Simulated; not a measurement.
**Ti2O: a two-dimensional layer**

What shape and bands does Ti2O as a T1 sheet take? The runs shown use LAPW, norm-conserving and crystal datasets. Companion runs by PAW are cited. Its runs: the reference run (LAPW, norm-conserving and crystal datasets); cell and atoms relaxed in the plane (LAPW); field of 0.2 V/Å along the normal (LAPW); plane scaled by 1.03 (LAPW).

Program: an electronic-structure code. Level of theory: DFT PBE, with the methods named in each step. These are calculated values, not measurements.

### Step 1. The system as given

It takes space group P-3m1 (No. 164, trigonal). Conventional cell: a = 2.993 Å, b = 2.993 Å, c = 18.326 Å, α = 90.00°, β = 90.00°, γ = 120.00°. O (site symmetry -3m) is surrounded by 6 Ti at 2.08 Å. Ti (site symmetry 3m) is surrounded by 3 O at 2.08 Å.

Structure file:

```xyz
3
Lattice="2.9927 0.0000 0.0000 -1.4963 2.5917 0.0000 0.0000 0.0000 18.3257" Properties=species:S:1:pos:R:3 pbc="T T T"
O     0.0000    0.0000    9.1629
Ti    0.0000    1.7278   10.3257
Ti    1.4963    0.8639    8.0000
```

The geometry comes from a relaxation by PAW.

Atoms are numbered in the order of the input: O1, Ti2, Ti3.

### Step 2. The relaxed sheet, LAPW

input.yaml

```yaml
crystal:
  lattice:
    - [2.9926727614, 0.0, 0.0]
    - [-1.4963363807, 2.5917306366, 0.0]
    - [0.0, 0.0, 18.3257]
  atoms:
    - { symbol: O, position: [0.0, 0.0, 0.5] }
    - { symbol: Ti, position: [0.3333333333, 0.6666666667, 0.5634542307] }
    - { symbol: Ti, position: [0.6666666667, 0.3333333333, 0.4365457693] }
kpoints:
  mp_grid: { grid: [18, 18, 1] }
  band_path:
    path:
      - [0.0, 0.0, 0.0]
      - [0.5, 0.0, 0.0]
      - [0.3333333333, 0.3333333333, 0.0]
      - [0.0, 0.0, 0.0]
      - [0.0, 0.0, 0.5]
      - [0.5, 0.0, 0.5]
      - [0.3333333333, 0.3333333333, 0.5]
      - [0.0, 0.0, 0.5]
      - [0.5, 0.0, 0.5]
    npoints: 14
scf:
  occupations: { method: fermi_dirac, width: 0.03 }
hamiltonian:
  xc: pbe
  pseudopotentials: { kind: all_electron, lapw: { basis_error: 0.001 } }
output:
  forces: true
  stress: true
  eigenvalues: true
  populations: true
  dos: { projected: true, de: 0.2, e_range: [-14, 8] }
efield:
  axis: 3
  amplitude: 0
  dipole_correction: true
```

Command:

```console
$ dft run input.yaml --threads 1 --pin off --max-ram 3584MiB --backend cpu --events-out ev --progress --plain --runs-dir out
```

What it wrote, cut to the lines that bear on the results:

```text
O: projections on atomic orbitals take those of the free atom 1s2 2s2 2p4, of charge +0.00 (hamiltonian.pseudopotentials.projection_atoms)
Ti: projections on atomic orbitals take those of the free atom 1s2 2s2 2p6 3s2 3p6 3d2 4s2, of charge +0.00 (hamiltonian.pseudopotentials.projection_atoms)
LAPW: plane waves up to 9.672 Å⁻¹, error target 1.0e-3 eV per atom; small_component_spin mean_spin; O in spheres of 0.971 Å, 8 of its electrons in bands, Dirac shells []; Ti in spheres of 1.111 Å, 20 of its electrons in bands, Dirac shells []
[...]
Pseudopotentials: kind: all_electron
Pseudopotential: O, LAPW, valence charge 8, Koelling and Harmon's equation, gaussian nucleus
Pseudopotential: Ti, LAPW, valence charge 20, Koelling and Harmon's equation, gaussian nucleus
Functional definition: PBE
[...]
Crystal: 3 atoms, lattice volume = 142.138 Å³
Basis set: ecut = 356.41822283945595 eV, 2187 PW (Γ), exchange–correlation at level 2
Bands: 29, of which v1, the nominal top of the filled ones, is band 24 counted from 1 (23 counted from 0)
Symmetry: 6 space group operations
k-points: 37 of 324 (time reversal used)
[...]
SCF iter   1: F=—  HF=-48517.251826 eV  |F-HF|=—  |Δ(HF+E_count)|=         —  Δρ=4.13e-2  dr2=7.27e0  ethr=1.49e-2  p=0.000 e·Å  D=1.53e-14 V/Å  ΔV_dip=-0.00 eV  dr2_dipole=1.05e-11  V_vac-E_F(+/−)=7.17/7.17 eV  ⟨swp⟩=2.0  Hψ=7031  notcnv=0
[...]
the basis was enlarged: its passes take 95.0 KiB over the memory plan, 1 of 1 planned eigensolver slots
[...]
SCF iter   9: F=-48515.243369 eV  HF=-48515.243369 eV  |F-HF|=5.34e-8  |Δ(HF+E_count)|=   2.00e-7  Δρ=4.95e-6  dr2=2.97e-8  ethr=1.69e-9  p=0.000 e·Å  D=2.02e-9 V/Å  ΔV_dip=-0.00 eV  dr2_dipole=9.12e-19  V_vac-E_F(+/−)=4.72/4.72 eV  ⟨swp⟩=3.0  Hψ=3519  notcnv=0
[...]
NSCF: frozen V_eff on 113 k-points
[...]
SCF converged after 9 iterations
Free energy (F): -48515.243369 eV
[...]
E sigma→0 (E₀):  -48515.237409 eV
Entropy (-TS):   -0.011920 eV (-3.973 meV/atom)
Fermi energy:    0.714843 eV
Dipole field:    D = 0.000000 V/Å  (p = 0.000000 e·Å, saw-weighted, corrected)
Work function:   Φ+ = 4.7216 eV   Φ− = 4.7216 eV
Levels:          The Fermi level and band energies are counted from a zero that moves with the ramp; work functions are not
[...]
--- Forces (eV/Å), atoms counted from 1 ---
  atom   1  O     -0.00000000     0.00000000     0.00000003
  atom   2  Ti     0.00000000    -0.00000000     0.01666194
  atom   3  Ti    -0.00000000     0.00000000    -0.01666197
[...]
--- Stress (GPa, compression-positive) ---
        0.002515       0.000000       0.000000
       -0.000000       0.002515      -0.000000
        0.000000      -0.000000       0.043560
  P = ⅓ Tr σ = 0.0162 GPa (0.162 kbar)
--- Band table (eV; the first three rows and the last of 37) ---
[...]
--- Löwdin populations: 3 sites ---
  site symbol       q [e]
     0      O      8.6614
     1     Ti     21.5314
     2     Ti     21.5314
  spilling = 0.005304 (of n_electrons = 52.000000)
```

Wall time 90 s (1 thread of Intel Xeon 6975P-C (Granite Rapids), shared host); peak memory 1.4 GiB.

This run gives: no gap; largest force 0.017 eV/Å; work function 4.72 eV.

Levels at the path's labelled points, in eV from the Fermi level:

```csv
point,band 21,band 22,band 23,band 24,band 25,band 26,band 27
Γ,-7.07,-2.06,-0.62,-0.16,0.13,0.13,0.62
M,-7.25,-2.25,-0.02,0.16,0.57,1.52,1.65
K,-7.27,-0.64,-0.64,-0.48,0.49,1.17,1.17
Γ,-7.07,-2.06,-0.62,-0.16,0.13,0.13,0.62
A,-7.07,-2.06,-0.62,-0.16,0.13,0.13,0.62
L,-7.25,-2.25,-0.02,0.16,0.57,1.52,1.65
H,-7.27,-0.64,-0.64,-0.48,0.49,1.17,1.17
A,-7.07,-2.06,-0.62,-0.16,0.13,0.13,0.62
L,-7.25,-2.25,-0.02,0.16,0.57,1.52,1.65
```

States per cell in windows of 1 eV (zero at the Fermi level; grid of 0.20 eV, so sharp peaks spill over the borders):

```csv
from,to,total,Ti 3d,O 2p,Ti 4s
-9,-8,1.57,0.23,1.19,0.11
-8,-7,4.26,0.68,3.39,0.10
-7,-6,0.17,0.03,0.13,0.00
-6,-5,0.00,0.00,0.00,0.00
-5,-4,0.00,0.00,0.00,0.00
-4,-3,0.00,0.00,0.00,0.00
-3,-2,0.16,0.15,0.00,0.00
-2,-1,1.74,1.38,0.02,0.23
-1,0,3.60,2.63,0.07,0.73
0,1,3.23,2.69,0.19,0.23
1,2,5.31,4.82,0.22,0.17
```

### Step 3. Cell and atoms relaxed in the plane, LAPW

input.yaml

```yaml
crystal:
  lattice:
    - [2.9926727614, 0.0, 0.0]
    - [-1.4963363807, 2.5917306366, 0.0]
    - [0.0, 0.0, 29.2239999968]
  atoms:
    - { symbol: O, position: [0.0, 0.0, 0.3764029565] }
    - { symbol: Ti, position: [0.3333333333, 0.6666666667, 0.416193649] }
    - { symbol: Ti, position: [0.6666666667, 0.3333333333, 0.3366122641] }
  periodic: [true, true, false]
kpoints:
  mp_grid: { grid: [18, 18, 1] }
scf:
  occupations: { method: fermi_dirac, width: 0.03 }
hamiltonian:
  xc: pbe
  pseudopotentials: { kind: all_electron, lapw: { basis_error: 0.001 } }
output:
  forces: true
  stress: true
relax:
  f_tol: 0.01
  max_steps: 12
  cell: {}
```

Command:

```console
$ dft run input.yaml --threads 1 --pin off --max-ram 3584MiB --backend cpu --events-out ev --progress --plain --runs-dir out
```

What it wrote, cut to the lines that bear on the results:

```text
[...]
LAPW: plane waves up to 9.974 Å⁻¹, error target 1.0e-3 eV per atom; small_component_spin mean_spin; O in spheres of 0.942 Å, 8 of its electrons in bands, Dirac shells []; Ti in spheres of 1.078 Å, 20 of its electrons in bands, Dirac shells []
[...]
Pseudopotentials: kind: all_electron
Pseudopotential: O, LAPW, valence charge 8, Koelling and Harmon's equation, gaussian nucleus
Pseudopotential: Ti, LAPW, valence charge 20, Koelling and Harmon's equation, gaussian nucleus
Functional definition: PBE
[...]
Crystal: 3 atoms, lattice volume = 226.667 Å³
Basis set: ecut = 379.0131654888581 eV, 3825 PW (Γ), exchange–correlation at level 2
Bands: 29, of which v1, the nominal top of the filled ones, is band 24 counted from 1 (23 counted from 0)
Symmetry: 12 space group operations
Space group: P-3m1 (ITA 164), of the structure as read, at distance tolerance 6.1e-5 Å
k-points: 37 of 324
[...]
  atom   3  Ti    -0.00000000    -0.00000000    -0.00839453
[...]
--- 2D stress c σ (N/m, compression-positive) ---
        0.007922       0.000000       0.000000
        0.000000       0.007922       0.000000
        0.000000       0.000000       0.000000
  P = ½ c Tr σ = 0.0079 N/m
--- Relaxed structure (2 steps of the walk, 2 accepted, 1 SCFs on fresh bases) ---
  F+E_penalty+E_count = -48515.24331553 eV   max|allowed force component| = 8.395e-3 eV/Å   (the final SCF, on the basis selected at the relaxed cell)
  cell:  # Å, volume = 226.5413 Å³
    - [2.991841074206011, 0.0, -4.07620001756541e-84]
    - [-1.4959205371030055, 2.5910103743481296, -3.008935762304298e-83]
    - [-3.980484296059222e-83, -3.622648158235608e-82, 29.2239999968]
  atoms:
    - { symbol: O, position: [-5.362903826369557e-36, 7.31511930420656e-99, 0.37640295653333333] }
    - { symbol: Ti, position: [0.3333333333333333, 0.6666666666666666, 0.4162378498324705] }
    - { symbol: Ti, position: [0.6666666666666666, 0.3333333333333333, 0.33656806323419625] }
```

Wall time 94 s (1 thread of Intel Xeon 6975P-C (Granite Rapids), shared host); peak memory 1.6 GiB.

The steps of the relaxation:

```csv
step,energy from step 1 (eV/cell),largest force component (eV/Å),pressure (GPa),volume (Å³)
1,0.0000,0.0166,n/a,226.67
2,0.0000,0.0083,n/a,226.54
3,0.0000,0.0084,n/a,226.54
```

Step 1 is the start. Step 3 repeats the geometry before on a plane-wave basis chosen anew for that cell, so the energy can jump there without any move; the table keeps such jumps.

| input's cell | before | after | change |
| --- | --- | --- | --- |
| a (Å) | 2.993 | 2.992 | -0.0 % |
| b (Å) | 2.993 | 2.992 | -0.0 % |
| c (Å) | 29.224 | 29.224 | +0.0 % |
| volume (Å³/atom) | 75.56 | 75.51 | -0.1 % |

### Step 4. Field of 0.2 V/Å along the normal, LAPW

input.yaml

```yaml
crystal:
  lattice:
    - [2.9926727614, 0.0, 0.0]
    - [-1.4963363807, 2.5917306366, 0.0]
    - [0.0, 0.0, 18.3257]
  atoms:
    - { symbol: O, position: [0.0, 0.0, 0.5] }
    - { symbol: Ti, position: [0.3333333333, 0.6666666667, 0.5634542307] }
    - { symbol: Ti, position: [0.6666666667, 0.3333333333, 0.4365457693] }
kpoints:
  mp_grid: { grid: [18, 18, 1] }
  band_path:
    path:
      - [0.0, 0.0, 0.0]
      - [0.5, 0.0, 0.0]
      - [0.3333333333, 0.3333333333, 0.0]
      - [0.0, 0.0, 0.0]
      - [0.0, 0.0, 0.5]
      - [0.5, 0.0, 0.5]
      - [0.3333333333, 0.3333333333, 0.5]
      - [0.0, 0.0, 0.5]
      - [0.5, 0.0, 0.5]
    npoints: 8
scf:
  occupations: { method: fermi_dirac, width: 0.03 }
hamiltonian:
  xc: pbe
  pseudopotentials: { kind: all_electron, lapw: { basis_error: 0.001 } }
output:
  forces: true
  stress: true
  eigenvalues: true
efield:
  axis: 3
  amplitude: 0.2
  dipole_correction: true
```

Command:

```console
$ dft run input.yaml --threads 1 --pin off --max-ram 3584MiB --backend cpu --events-out ev --progress --plain --runs-dir out
```

What it wrote, cut to the lines that bear on the results:

```text
LAPW: plane waves up to 9.672 Å⁻¹, error target 1.0e-3 eV per atom; small_component_spin mean_spin; O in spheres of 0.971 Å, 8 of its electrons in bands, Dirac shells []; Ti in spheres of 1.111 Å, 20 of its electrons in bands, Dirac shells []
[...]
Pseudopotentials: kind: all_electron
Pseudopotential: O, LAPW, valence charge 8, Koelling and Harmon's equation, gaussian nucleus
Pseudopotential: Ti, LAPW, valence charge 20, Koelling and Harmon's equation, gaussian nucleus
Functional definition: PBE
[...]
Crystal: 3 atoms, lattice volume = 142.138 Å³
Basis set: ecut = 356.41822283945595 eV, 2187 PW (Γ), exchange–correlation at level 2
Bands: 29, of which v1, the nominal top of the filled ones, is band 24 counted from 1 (23 counted from 0)
Symmetry: 6 space group operations
k-points: 37 of 324 (time reversal used)
[...]
NSCF: frozen V_eff on 65 k-points
[...]
SCF converged after 9 iterations
Free energy (F): -48515.248834 eV
[...]
E sigma→0 (E₀):  -48515.242872 eV
Entropy (-TS):   -0.011924 eV (-3.975 meV/atom)
Fermi energy:    0.711930 eV
Dipole field:    D = 0.069562 V/Å  (p = 0.054641 e·Å, saw-weighted, corrected)
Work function:   not extracted (applied field tilts the vacuum); planar V_es + V_field profile in the machine report
Levels:          The Fermi level and band energies are counted from a zero that moves with the ramp; work functions are not
[...]
--- Forces (eV/Å), atoms counted from 1 ---
  atom   1  O      0.00000000    -0.00000000    -0.00369081
  atom   2  Ti     0.00000000    -0.00000000     0.01942243
  atom   3  Ti    -0.00000000     0.00000000    -0.01569310
[...]
--- Stress (GPa, compression-positive) ---
        0.008930       0.000000       0.000000
       -0.000000       0.008930      -0.000000
        0.000000      -0.000000       0.045865
  P = ⅓ Tr σ = 0.0212 GPa (0.212 kbar)
--- Band table (eV; the first three rows and the last of 37) ---
[...]
```

It took 74 s on 1 thread of Intel Xeon 6975P-C (Granite Rapids), shared host; peak memory 1.4 GiB.

Result: no gap; largest force 0.019 eV/Å.

### Step 5. Plane scaled by 1.03, LAPW

Changes to input.yaml since step 4:

```diff
@@ -2,4 +2,4 @@
   lattice:
-    - [2.9926727614, 0.0, 0.0]
-    - [-1.4963363807, 2.5917306366, 0.0]
+    - [3.0824529443, 0.0, 0.0]
+    - [-1.5412264721, 2.6694825557, 0.0]
     - [0.0, 0.0, 18.3257]
@@ -10,3 +10,3 @@
 kpoints:
-  mp_grid: { grid: [18, 18, 1] }
+  mp_grid: { grid: [15, 15, 1] }
   band_path:
@@ -34,3 +34,3 @@
   axis: 3
-  amplitude: 0.2
+  amplitude: 0
   dipole_correction: true
```

Command:

```console
$ dft run input.yaml --threads 1 --pin off --max-ram 3584MiB --backend cpu --events-out ev --progress --plain --runs-dir out
```

What it wrote, cut to the lines that bear on the results:

```text
LAPW: plane waves up to 9.472 Å⁻¹, error target 1.0e-3 eV per atom; small_component_spin mean_spin; O in spheres of 0.991 Å, 8 of its electrons in bands, Dirac shells []; Ti in spheres of 1.134 Å, 20 of its electrons in bands, Dirac shells []
[...]
Pseudopotentials: kind: all_electron
Pseudopotential: O, LAPW, valence charge 8, Koelling and Harmon's equation, gaussian nucleus
Pseudopotential: Ti, LAPW, valence charge 20, Koelling and Harmon's equation, gaussian nucleus
Functional definition: PBE
[...]
Crystal: 3 atoms, lattice volume = 150.794 Å³
Basis set: ecut = 341.8335287277453 eV, 2179 PW (Γ), exchange–correlation at level 2
Bands: 29, of which v1, the nominal top of the filled ones, is band 24 counted from 1 (23 counted from 0)
Symmetry: 6 space group operations
k-points: 27 of 225 (time reversal used)
[...]
NSCF: frozen V_eff on 65 k-points
[...]
SCF converged after 9 iterations
Free energy (F): -48515.158183 eV
[...]
E sigma→0 (E₀):  -48515.151549 eV
Entropy (-TS):   -0.013267 eV (-4.422 meV/atom)
Fermi energy:    0.469908 eV
Dipole field:    D = -0.000000 V/Å  (p = -0.000000 e·Å, saw-weighted, corrected)
Work function:   Φ+ = 4.6795 eV   Φ− = 4.6795 eV
Levels:          The Fermi level and band energies are counted from a zero that moves with the ramp; work functions are not
[...]
--- Forces (eV/Å), atoms counted from 1 ---
  atom   1  O      0.00000000    -0.00000000    -0.00000002
  atom   2  Ti     0.00000000     0.00000000    -0.61031217
  atom   3  Ti    -0.00000000     0.00000000     0.61031216
[...]
--- Stress (GPa, compression-positive) ---
       -2.951113       0.000000       0.000000
        0.000000      -2.951113      -0.000000
        0.000000      -0.000000      -1.507933
  P = ⅓ Tr σ = -2.4701 GPa (-24.701 kbar)
--- Band table (eV; the first three rows and the last of 27) ---
[...]
```

Run time: 61 s. Hardware: 1 thread of Intel Xeon 6975P-C (Granite Rapids), shared host; peak memory 1.1 GiB.

This run gives: no gap; largest force 0.610 eV/Å; work function 4.68 eV.

### Step 6. The relaxed sheet, norm-conserving

input.yaml

```yaml
crystal:
  lattice:
    - [2.9926727614, 0.0, 0.0]
    - [-1.4963363807, 2.5917306366, 0.0]
    - [0.0, 0.0, 18.3257]
  atoms:
    - { symbol: O, position: [0.0, 0.0, 0.5] }
    - { symbol: Ti, position: [0.3333333333, 0.6666666667, 0.5634542307] }
    - { symbol: Ti, position: [0.6666666667, 0.3333333333, 0.4365457693] }
kpoints:
  mp_grid: { grid: [18, 18, 1] }
scf:
  occupations: { method: fermi_dirac, width: 0.03 }
hamiltonian:
  xc: pbe
  pseudopotentials: { kind: nc }
output:
  forces: true
  stress: true
  eigenvalues: true
efield:
  axis: 3
  amplitude: 0
  dipole_correction: true
```

Command:

```console
$ dft run input.yaml --threads 1 --pin off --max-ram 3584MiB --backend cpu --events-out ev --progress --plain --runs-dir out
```

What it wrote, cut to the lines that bear on the results:

```text
[...]
Pseudopotentials: kind: nc
Pseudopotential: O, nc, valence charge 6, recommended cutoff 1240 eV (normal), O.nc.paw
Pseudopotential: Ti, nc, valence charge 12, recommended cutoff 1155 eV (normal), Ti.nc.paw
Functional definition: PBE
[...]
Crystal: 3 atoms, lattice volume = 142.138 Å³
Basis set: ecut = 1240 eV, 14115 PW (Γ), exchange–correlation on 72×72×432 points (8 copies of the dense FFT grid, shifted against one another)
Bands: 19, of which v1, the nominal top of the filled ones, is band 15 counted from 1 (14 counted from 0)
Symmetry: 6 space group operations
k-points: 37 of 324 (time reversal used)
[...]
SCF iter   1: F=—  HF=-3703.094421 eV  |F-HF|=—  |Δ(HF+E_count)|=         —  Δρ=6.56e-2  dr2=1.02e1  ethr=3.10e-3  p=0.000 e·Å  D=1.08e-13 V/Å  ΔV_dip=-0.00 eV  dr2_dipole=2.22e-8  V_vac-E_F(+/−)=7.10/7.10 eV  ⟨swp⟩=9.6  Hψ=4788  notcnv=0
[...]
Entropy (-TS):   -0.011934 eV (-3.978 meV/atom)
Fermi energy:    0.605517 eV
Dipole field:    D = 0.000008 V/Å  (p = 0.000006 e·Å, saw-weighted, corrected)
Work function:   Φ+ = 4.7227 eV   Φ− = 4.7228 eV
Levels:          The Fermi level and band energies are counted from a zero that moves with the ramp; work functions are not
[...]
--- Forces (eV/Å), atoms counted from 1 ---
  atom   1  O     -0.00000000     0.00000000    -0.00000111
  atom   2  Ti     0.00000000    -0.00000000     0.01684467
  atom   3  Ti    -0.00000000     0.00000000    -0.01684859
[...]
--- Stress (GPa, compression-positive) ---
       -0.009199       0.000000      -0.000000
        0.000000      -0.009199       0.000000
       -0.000000       0.000000       0.044133
  P = ⅓ Tr σ = 0.0086 GPa (0.086 kbar)
--- Band table (eV; the first three rows and the last of 37) ---
  k-point 0: bands = ["-56.8130", "-56.7345", "-33.4718", "-32.9751", "-32.8237", "-32.8237", "-32.7802", "-32.7802", "-21.0088", "-7.7310", "-6.4658", "-6.4658", "-1.4559", "-0.0160", "0.4425", "0.7385", "0.7385", "1.2213", "1.8205"]
[...]
```

It took 22 s on 1 thread of Intel Xeon 6975P-C (Granite Rapids), shared host; peak memory 0.74 GiB.

In short: no gap; largest force 0.017 eV/Å; work function 4.72 eV.

(Part 1 of 2 ends here.)
